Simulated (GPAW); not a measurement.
Runs of GPAW 26.7.0 on CuO. It takes space group P6_3/mmc (No. 194, hexagonal). Conventional cell: a = 3.180 Å, b = 3.180 Å, c = 4.431 Å, α = 90.00°, β = 90.00°, γ = 120.00°. Cu (site symmetry -3m) has 6 O at 2.14 Å and 2 Cu at 2.22 Å as nearest neighbours. O (site symmetry -6m2) has 6 Cu at 2.14 Å as nearest neighbours. Measurements of this composition are mostly on another form, of space group No. 15.

```tsv
level	U	pressure (GPa)
PBEsol+U	Cu d U = 1 eV	-1.4
PBEsol+U	Cu d U = 2 eV	-1.9
PBEsol	-	-0.9
PBEsol+U	Cu d U = 6 eV	(a)
PBEsol+U	Cu d U = 8 eV	(b)
```

Alike in all rows: task band structure; potentials or basis PAW data sets generated in the run's folder for this functional, pw; no spin polarisation; cell as given; k mesh 7 × 7 × 5; cutoff (eV) 800; smearing fermi-dirac 0.05 eV.

Fill in the values left out.

(a) -3.6; (b) -4.3.

Caveats: with this Cu data set, volumes or pressures lay over 1.5 % or 2 GPa off other programs in two to four cells of ten; the run has no spin polarisation; U without spin polarisation on a metal has little footing (some runs).

Wall-clock times with 4 atoms in the input: PBEsol band structure, 2.4 min; PBEsol+U band structure (4 runs), 2.3 to 2.5 min each. They ran on one thread of Arm Neoverse V1. The times give a sense of scale, and aren't a controlled comparison. The hosts were shared with other jobs.
